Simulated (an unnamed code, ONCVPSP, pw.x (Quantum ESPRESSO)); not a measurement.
Equation-of-state test of one ONCV potential (boron (B))

| Quantity | Value |
| --- | --- |
| Element | B (Z = 5) |
| Generator | ONCVPSP 4.0.1.1 (patched build) |
| Type | optimised norm-conserving Vanderbilt (ONCV) |
| Functional | PBE |
| Relativity | scalar-relativistic |
| Frozen core | [He] |
| Valence charge | 3 |
| Reference configuration | 2s2 2p0.5 (charge +0.5) |
| Partial waves | 2s: rc 1.30 bohr, ncon 4, nbas 7, qcut 4 1/bohr, 2 projectors, debl 2.4 Ha; 2p: rc 2.40 bohr, ncon 4, nbas 7, qcut 5.6 1/bohr, 3 projectors, debl 2.9 Ha; d scattering state at 0.17 Ha: rc 2.10 bohr, ncon 4, nbas 8, qcut 4.5 1/bohr, 2 projectors, debl 0.7 Ha |
| Local potential | polynomial inside 0.90 bohr (lpopt 5, dvloc0 3 Ha) |
| Core correction | Teter function, fcfact 4.75, rcfact 1.25 |

Crystal test: fcc B in pw.x 7.5, no spin, 18³ k-points, Fermi–Dirac smearing 0.01 Ry, cutoffs 145/580 Ry. The reference is all-electron LAPW (unnamed code) with the same functional, mesh and smearing; V0 and B0 come from Birch–Murnaghan fits to the pressures at five volumes. Errors are pseudo minus all-electron; Δ is the rms difference of the E(V) curves that follow from these fits, minima aligned, over ±6 % about the mean V0. Mesh and smearing are coarse, so the numbers serve the comparison and aren't converged zero-temperature values; the lattice is a test structure that the element need not adopt.

| V (Å³/atom) | P all-electron (GPa) | P pseudo (GPa) |
| --- | --- | --- |
| 5.603 | 14.83 | 0.13 |
| 5.751 | 6.76 | -6.68 |
| 5.898 | -0.40 | -12.71 |
| 6.045 | -6.74 | -18.04 |
| 6.193 | -12.37 | -22.75 |

All-electron: a0 = 2.867 Å (V0 = 5.89 Å³/atom), B0 = 270.8 GPa.

Pseudopotential: mean pressure error (GPa): -12.43; a0 (Å): 2.820; a0 error (%): -1.63; B0 error (%): +1.5; Δ (meV/atom): 17.0. The largest radius (2.40 bohr) exceeds half the bond length (1.92 bohr), so the spheres overlap, which is one possible source of error among others. This is a poor potential for the solid.

Task: At the middle volume, how do free energy and pressure move when the wave cutoff is lowered (ecutrho kept at four times it)?

Result:

```csv
cutoff (Ry),shift of F (meV/atom),shift of P (GPa)
65,+16.7,+0.04
87,+15.0,-0.18
116,+5.0,-0.46
```

The run at the middle volume (195 k-points, 5 iterations) took about 16 s on one core of a shared host (Neoverse-V2, 96 threads, 742 GiB, load 82).
